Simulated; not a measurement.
**Sr2FeReO6, settings compared**

The input file (plane waves):

```yaml
crystal:
  lattice:
    - [0.0, 5.41347778, 0.0]
    - [5.41347778, 0.0, 0.0]
    - [2.70673939, 2.70673939, -4.19571964]
  atoms:
    - { symbol: Sr, position: [0.75, 0.25, 0.5] }
    - { symbol: Sr, position: [0.25, 0.75, 0.5] }
    - { symbol: Fe, position: [0.0, 0.0, 0.0] }
    - { symbol: O, position: [0.276, 0.276, 0.448] }
    - { symbol: O, position: [0.724, 0.724, 0.552] }
    - { symbol: Re, position: [0.5, 0.5, 0.0] }
    - { symbol: O, position: [0.213, 0.289, 0.0] }
    - { symbol: O, position: [0.289, 0.787, 0.0] }
    - { symbol: O, position: [0.787, 0.711, 0.0] }
    - { symbol: O, position: [0.711, 0.213, 0.0] }
  symmetry: { tolerance: 0.0003 }
kpoints:
  mp_grid: { grid: [4, 4, 4], shift: [0, 0, 0] }
magnetization:
  spin_polarized: false
scf:
  occupations: { method: fermi_dirac }
hamiltonian:
  pseudopotentials: { kind: paw }
  xc: pbesol
basis:
  ecutwfc: 420
output:
  forces: true
  stress: true
  eigenvalues: true
```

Launch command:

```bash
dft run input.yaml --threads 1 --pin off --max-ram 2560MiB --backend cpu --events-out ev --progress --plain --runs-dir out
```

Origin of the cell: a known structure type with other elements, at an estimated volume, so it need not be a known compound.

The smearing width isn't typed, so it takes its default of 0.1 eV.

Output of this run (shortened):

```
Warning: crystal.lattice misses the space group found at crystal.symmetry.tolerance 3.0e-4 in a digit that the deck types, which is why this is a warning: making the lattice exact moves one o […]
Pseudopotentials: kind: paw
Pseudopotential: Sr, paw, valence charge 10, recommended cutoff 420 eV (normal), Sr.paw
Pseudopotential: Fe, paw, valence charge 16, recommended cutoff 420 eV (normal), Fe.paw
Pseudopotential: O, paw, valence charge 6, recommended cutoff 420 eV (normal), O.paw
Pseudopotential: Re, paw, valence charge 15, recommended cutoff 420 eV (normal), Re.paw
Functional definition: PBEsol
  exchange = pbesol_x
  correlation = pbesol_c
Crystal: 10 atoms, lattice volume = 122.959 Å³
Basis set: ecut = 420 eV, 2415 PW (Γ), exchange–correlation on 80×80×80 points (8 copies of the dense FFT grid, shifted against one another)
Bands: 54, of which v1, the nominal top of the filled ones, is band 44 counted from 1 (43 counted from 0)
Symmetry: 8 space group operations
Space group: I4/m (ITA 87), of the structure as read, at distance tolerance 1.5e-3 Å
[… 13 lines left out …]
Initial density: superposition of atomic densities (neutral atoms: chi_scale 0, normalization atom), corrected by the library's trained network
Functional: x = pbesol(κ = 0.804, μ = 0.123457), c = pbesol(β = 0.046)
SCF iter   1: F=—  HF=-25541.337387 eV  Δρ=2.25e-2  dr2=5.17e-1  defer=11
SCF iter   2: F=—  HF=-25541.266995 eV  Δρ=8.02e-3  dr2=1.01e-1  defer=16
SCF iter   3: F=—  HF=-25541.256813 eV  Δρ=2.66e-3  dr2=6.18e-3  defer=16
SCF iter   4: F=—  HF=-25541.255856 eV  Δρ=1.29e-3  dr2=3.23e-3  defer=16
SCF iter   5: F=—  HF=-25541.255606 eV  Δρ=4.07e-4  dr2=2.04e-4  defer=16
SCF iter   6: F=—  HF=-25541.255578 eV  Δρ=1.20e-4  dr2=3.30e-5  defer=16
SCF iter   7: F=—  HF=-25541.255575 eV  Δρ=4.45e-5  dr2=4.10e-6  defer=17
SCF iter   8: F=—  HF=-25541.255575 eV  Δρ=2.79e-5  dr2=1.33e-6  defer=17
SCF iter   9: F=—  HF=-25541.255575 eV  Δρ=9.09e-6  dr2=1.14e-7  defer=17
SCF iter  10: F=-25541.255575 eV  HF=-25541.255575 eV  Δρ=2.91e-6  dr2=1.03e-8
SCF 1 converged in 10 iterations: F = -25541.255575 eV  dr2 = 1.03e-8
SCF converged after 10 iterations
Free energy (F): -25541.255575 eV
Harris-Foulkes:  -25541.255575 eV  (|F-HF|=7.65e-9)
Internal energy: -25541.057481 eV  (E = F + TS)
E sigma→0 (E₀):  -25541.156528 eV
Entropy (-TS):   -0.198094 eV (-19.809 meV/atom)
Fermi energy:    12.520496 eV
--- Per-component energies (eV) ---
  E_band       = -608.289270
  E_kinetic    = 2425.276514
  E_local      = -7299.971030  (includes V_loc(G=0)·N_el)
  E_nonlocal   = 968.087664
  E_hartree    = 2686.264680
  E_xc         = -1297.435727
  E_vxc        = -1337.635777  (∫ρ·V_xc dr)
  E_paw        = -16066.343495  (= ΣΔE_a)
  E_vpaw       = -736.595618  (= ΣTr[D̂ρ^β])
  E_aug_tail   = 0.015577  (compensation charges beyond the density's cutoff)
  E_ewald      = -6957.844549
  E_core_change = 0.892885  (= ΣΔE_core)
  E_smearing   = -0.198094  (= −TS)
  Σ components = -25541.255575   (vs F -25541.255575, Δ=0.00e0)
--- Forces (eV/Å), atoms counted from 1 ---
  atom   1  Sr    -0.000000    -0.000000     0.000000
  atom   2  Sr     0.000000     0.000000    -0.000000
[… 3 lines left out …]
  atom   6  Re     0.000000    -0.000000     0.000000
  atom   7  O     -0.199583    -0.146755    -0.000000
  atom   8  O      0.146755    -0.199583    -0.000000
  atom   9  O      0.199583     0.146755     0.000000
  atom  10  O     -0.146755     0.199583     0.000000
  max |Σ_I F_I| component: 2.78e-17 eV/Å
--- Stress (GPa, compression-positive) ---
       -7.984123       0.000000      -0.000000
       -0.000000      -7.984123      -0.000000
       -0.000000      -0.000000      -1.712403
  P = ⅓ Tr σ = -5.8935 GPa (-58.935 kbar)
```

The same input was run again with these changes:

1. `kpoints.mp_grid.grid` [4, 4, 4] → [3, 3, 3]; `accuracy` default → high
2. `scf.convergence.dr2_threshold` default → 1.0e-09; `crystal.symmetry` { tolerance: 0.0003 } → { detect: false }; `basis.ecutwfc` 420 → "600 eV"
3. `kpoints.mp_grid.grid` [4, 4, 4] → [1, 1, 1]
4. `crystal.lattice` scaled; `scf.max_iter` default → 80

```
 run        end  SCF iterations  P (GPa)  max force component (eV/Å)  gap on mesh (eV)  moment (μB)  ΔE(σ→0) (meV/atom)
base  converged              10    -5.89                       2.013                 –            –                   0
   1  converged              13    -5.92                       2.037                 –            –               -5.64
   2  converged              13    -5.91                       2.009                 –            –               -4.53
   3  converged              10     1.42                       0.810                 –            –              530.01
   4  converged              37    -3.45                       0.827                 –            –                   –
```

Energies are compared only where functional, datasets, charge and starting cell are the same.

Not properties of the system: run 1 (too coarse or loose: `kpoints.mp_grid.grid` = [3, 3, 3]), run 3 (too coarse or loose: `kpoints.mp_grid.grid` = [1, 1, 1]), run 4 (a lattice typed in bohr).

Caveats of the base run: no spin polarisation, so a magnetic state may lie lower; no spin-orbit coupling, though heavy elements are present; the k mesh is coarse if the cell is a metal.

The base run took 9.6 s of wall time on 1 CPU thread(s) of a shared host, from the program's own first density.
